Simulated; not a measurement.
Computed with DFT PBE, scalar-relativistic, plane waves, PAW. All cells share a 420 eV cutoff and Γ-centred k meshes spaced at most about 0.3 Å⁻¹ (2π included). No spin polarisation.

Each guess is relaxed in cell and atoms at zero pressure, on a coarse mesh first where it starts far from rest and then on a converged one. The steps can't lower the symmetry of the start, but it can rise. Energies are static (0 K, no zero-point motion).

Two unrelaxed guesses for Sc₂GaN₃:

A.

```
Sc Ga N
1.0
     3.43942    0.00000    0.00000
    -1.71971    2.97863    0.00000
     0.00000    0.00000    8.42483
Sc Ga N
2 1 3
Direct
  0.33333 0.66667 0.66667
  0.66667 0.33333 0.33333
  0.00000 0.00000 0.00000
  0.66667 0.33333 0.83333
  0.00000 0.00000 0.50000
  0.33333 0.66667 0.16667
```

B.

```
Sc Ga N
1.0
     3.43942    0.00000    0.00000
    -1.71971    2.97863    0.00000
     0.00000    0.00000    8.42483
Sc Ga N
2 1 3
Direct
  0.66667 0.33333 0.83333
  0.33333 0.66667 0.16667
  0.00000 0.00000 0.50000
  0.33333 0.66667 0.66667
  0.66667 0.33333 0.33333
  0.00000 0.00000 0.00000
```

Question: Which guess leads to the lower structure, and by how much?

Answer: Both fall into one structure. A: P-3m1 at 14.4 Å³/atom → P-3m1 at 10.9 Å³/atom; B: P-3m1 at 14.4 Å³/atom → P-3m1 at 10.9 Å³/atom. Conventional cell: a = 3.156 Å, c = 7.576 Å. Sc has 6 N at 2.23–2.25 Å and 3 Ga at 3.07 Å; around Ga lie 6 N at 2.18 Å and 6 Sc at 3.07 Å; around N on a site of symmetry 3m lie 3 Ga at 2.18 Å and 3 Sc at 2.23 Å; around N on a site of symmetry -3m lie 6 Sc at 2.25 Å.

```cif
data_structure
_symmetry_space_group_name_H-M 'P-3m1'
_symmetry_Int_Tables_number 164
_cell_length_a 3.1563
_cell_length_b 3.1563
_cell_length_c 7.5764
_cell_angle_alpha 90.000
_cell_angle_beta 90.000
_cell_angle_gamma 120.000
_cell_volume 65.37
loop_
_atom_site_label
_atom_site_type_symbol
_atom_site_symmetry_multiplicity
_atom_site_Wyckoff_symbol
_atom_site_fract_x
_atom_site_fract_y
_atom_site_fract_z
_atom_site_occupancy
Sc1 Sc 2 d 0.33333 0.66667 0.67333 1
Ga1 Ga 1 a 0.00000 0.00000 0.00000 1
N1 N 2 d 0.66667 0.33333 0.84194 1
N2 N 1 b 0.00000 0.00000 0.50000 1
```

Ends held by symmetry can be saddle points.
